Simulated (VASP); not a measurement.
# C (Im-3m) in VASP: a series of runs, part 2 of 2

VASP 6.6.1. Earlier steps stand in the parts before.

### Step 5. Relaxation of cell and atoms, PBE

This run uses another cell than the first one, of 12.67 Å³/atom, 1.056 times its volume.

INCAR

```
ALGO     = Normal         # electronic algorithm
EDIFF    = 1E-7           # SCF threshold, eV
EDIFFG   = -0.04          # ionic threshold
ENCUT    = 600            # plane-wave cutoff, eV
GGA      = PE             # functional
IBRION   = 2              # ionic algorithm
ISIF     = 3              # what is computed and relaxed
ISMEAR   = 0              # smearing method
LASPH    = T              # aspherical terms in the spheres
LCHARG   = F              # write CHGCAR
LREAL    = F              # projectors in reciprocal space
LWAVE    = F              # write WAVECAR
NELM     = 100            # most SCF steps
NSW      = 90             # ionic steps
PREC     = Accurate       # precision mode
SIGMA    = 0.1            # smearing width, eV
```

KPOINTS

```
k-points
0
Gamma
  10 10 6
```

POSCAR

```
C
1.0
    1.0519775799     -1.9640502131      0.0000000000
    1.0519775799      1.9640502131      0.0000000000
    0.0000000000      0.0000000000      3.0671469081
C
1
Direct
    0.0000000000      0.0000000000      0.0000000000
```

Potentials or basis: VASP PAW PBE potentials, release 64 (C).

Launch:

```sh
$ cat potpaw_PBE.64/C/POTCAR > POTCAR
$ mpirun -np 1 vasp_std > vasp.out
```

OUTCAR:

```text
EDIFF = 1E-7
   EDIFFG = -0.04
   ENCUT = 600
   GGA = PE
   IBRION = 2
   ISIF = 3
   ISMEAR = 0
   LASPH = T
   LREAL = F
   NELM = 100
   NSW = 90
   PREC = Accurate

 ion  position               nearest neighbor table
   1  0.000  0.000  0.000-

  LATTYP: Found a base centered orthorhombic cell.
 ALAT       =     2.1039551598
 B/A-ratio  =     1.8670076726
 C/A-ratio  =     1.4578005115

  Lattice vectors:

 A1 = (   1.0519775799,  -1.9640502131,   0.0000000000)
 A2 = (   1.0519775799,   1.9640502131,   0.0000000000)
 A3 = (   0.0000000000,   0.0000000000,   3.0671469081)

Analysis of symmetry for initial positions (statically):
=====================================================================
 Subroutine PRICEL returns:
 Original cell was already a primitive cell.

 Routine SETGRP: Setting up the symmetry group for a
[... 711 lines left out ...]
 k-point    24 :       0.4000    0.3000    0.0000
  band No.  band energies     occupation
      1      -6.0380      2.00000
      2       1.6060      2.00000
      3       8.8306      0.00000
      4      16.7154      0.00000
      5      25.4562      0.00000
      6      26.3798      0.00000

 [... further k-points ...]

[... ionic steps 4 to 32 ...]

--------------------------------------- Ionic step       33  -------------------------------------------

 number of electron       4.0000000 magnetization

------------------------ aborting loop because EDIFF is reached ----------------------------------------
[... 65 lines left out ...]
--------------------------------------- Ionic step       35  -------------------------------------------

 number of electron       4.0000000 magnetization

 Free energy of the ion-electron system (eV)
  ---------------------------------------------------
  ext. energy  EPLUGINS =         0.00000000
  ---------------------------------------------------
  free energy    TOTEN  =        -8.19614784 eV

  energy without entropy =       -8.19614784  energy(sigma->0) =       -8.19614784

 E-fermi :   0.8252     XC(G=0):  -8.2077

 val. band max:        0.4179130774   @ k =   0.1000   0.1000   0.5000
 cond. band min:       1.8277385870   @ k =   0.4000   0.3000   0.0000
 fundamental gap:      1.4098255096
 Fermi energy:         0.8251881495
[... 244 lines left out ...]
  FREE ENERGIE OF THE ION-ELECTRON SYSTEM (eV)
  ---------------------------------------------------
  free  energy   TOTEN  =        -8.1961478351 eV

  energy  without entropy=       -8.1961478351  energy(sigma->0) =       -8.19614784

 reached required accuracy - stopping structural energy minimisation
```

OSZICAR:

```text
N       E                     dE             d eps       ncg     rms          rms(c)
DAV:   1     0.409924171607E+00    0.40992E+00   -0.21227E+03  1512   0.663E+02
DAV:   2    -0.438532369507E+01   -0.47952E+01   -0.45020E+01  1950   0.529E+01
DAV:   3    -0.448594655958E+01   -0.10062E+00   -0.10026E+00  1728   0.835E+00
[... 322 lines left out ...]
DAV:   3    -0.819614840880E+01    0.45638E-03   -0.22057E-03  1578   0.302E-01    0.311E-02
DAV:   4    -0.819614890833E+01   -0.49953E-06   -0.13256E-05  1542   0.404E-02    0.290E-02
DAV:   5    -0.819614797061E+01    0.93772E-06   -0.15470E-06  1548   0.106E-02    0.147E-02
DAV:   6    -0.819614811683E+01   -0.14622E-06   -0.49206E-06  1566   0.169E-02    0.563E-03
DAV:   7    -0.819614785973E+01    0.25710E-06   -0.30354E-07  1566   0.517E-03    0.110E-03
DAV:   8    -0.819614783512E+01    0.24609E-07   -0.17066E-08   810   0.112E-03
  35 F= -.81961478E+01 E0= -.81961478E+01  d E =-.571292E-03
```

It took 83 s on 1 thread of Intel Xeon 6975P-C (Granite Rapids), shared host; peak memory 0.12 GiB.

What came out:

- Free energy: -8.1961 eV
- Relaxed volume: 13.71 Å³/atom
- Relaxed cell: a = 3.071 Å, b = 3.071 Å, c = 3.575 Å, α = 90.00°, β = 90.00°, γ = 156.00°
- Space group after relaxing (to 0.05 Å): Cmmm (No. 65)
- Energy gained by relaxing: 3719.2 meV/atom
- Ionic steps: 35
- Pressure after relaxing: -0.1 GPa
- Band gap on the k mesh: none (metal or under the smearing width)

Step by step:
```
step  energy change (eV)  largest force (eV/Å)  pressure (GPa)  volume (Å³)
   1              0.0000                0.0000          -27.63        12.67
   2             -0.7611                0.0000          -13.83         9.00
   3             -0.8426                0.0000            0.20         8.01
   4             -1.2773                0.0000           21.86         7.35
   5             19.7199                0.0000         1467.74         4.74
   6             -1.3904                0.0000           26.55         7.24
   7             -0.1542                0.0000          295.67         6.10
   8             -1.6487                0.0000           51.93         7.02
   9             -1.5885                0.0000          138.35         6.58
  10             -1.7383                0.0000           90.09         6.79
  11             -1.7541                0.0000           97.19         6.77
  12             -1.7563                0.0000          103.04         6.76
  13             -1.7925                0.0000          100.58         6.79
  14             -1.9014                0.0000           92.78         6.90
  15             -2.0943                0.0000           75.43         7.12
  16             -2.3767                0.0000           46.71         7.56
  17             -2.7341                0.0000           12.14         8.47
  18             -2.9659                0.0000          -28.58        10.43
  19             -3.2783                0.0000          -18.12        10.78
  20             -3.6379                0.0000           21.55        11.67
  21             -3.6546                0.0000           13.66        11.54
  22             -3.6545                0.0000           16.22        11.58
  23             -3.6866                0.0000           11.32        12.11
  24             -3.6949                0.0000            5.71        12.83
  25             -3.6962                0.0000            7.18        12.63
  26             -3.7065                0.0000           -0.05        12.75
  27             -3.7067                0.0000            0.83        12.73
  28             -3.7076                0.0000            0.84        12.76
  29             -3.7102                0.0000            0.88        12.84
  30             -3.7141                0.0000            0.98        13.00
  31             -3.7176                0.0000            1.25        13.32
  32             -3.7177                0.0000            1.32        13.39
  33             -3.7185                0.0000           -1.28        13.70
  34             -3.7186                0.0000           -0.58        13.61
  35             -3.7192                0.0000           -0.08        13.71
```

Final structure:
```cif
data_structure
_symmetry_space_group_name_H-M 'P 1'
_symmetry_Int_Tables_number 1
_cell_length_a 3.0707
_cell_length_b 3.0707
_cell_length_c 3.5749
_cell_angle_alpha 90.000
_cell_angle_beta 90.000
_cell_angle_gamma 156.001
_cell_volume 13.71
loop_
_atom_site_label
_atom_site_type_symbol
_atom_site_fract_x
_atom_site_fract_y
_atom_site_fract_z
_atom_site_occupancy
C1 C 0.00000 0.00000 0.00000 1
```

### Step 6. Summary

| task | cell | k mesh | cutoff (eV) | mesh quality | gap on the mesh (eV) | pressure (GPa) |
| --- | --- | --- | --- | --- | --- | --- |
| single point | Im-3m, 12.0 Å³/atom | 8 × 8 × 8 | 520 | coarse | none | -30.1 |
| single point | C2/m, 12.14 Å³/atom | 4 × 4 × 6 | 520 | not flagged | none | -3.6 |
| single point | Cmmm, 20.17 Å³/atom | 10 × 10 × 6 | 520 | coarse | none | 0.0 |
| relaxation of cell and atoms | relaxed | 10 × 10 × 6 | 600 | not flagged | none | -0.1 |

Alike in all rows: level PBE; potentials or basis VASP PAW PBE potentials, release 64 (C); no spin polarisation; smearing gaussian 0.1 eV.

Caveats: some runs use coarse meshes; the pressure on the cell as given is tens of GPa (some runs); forces of over 1 eV/Å show positions far from the minimum, so gaps and moduli don't describe the material at rest (some runs).

Absolute energies hang on the potentials; compare differences alone.
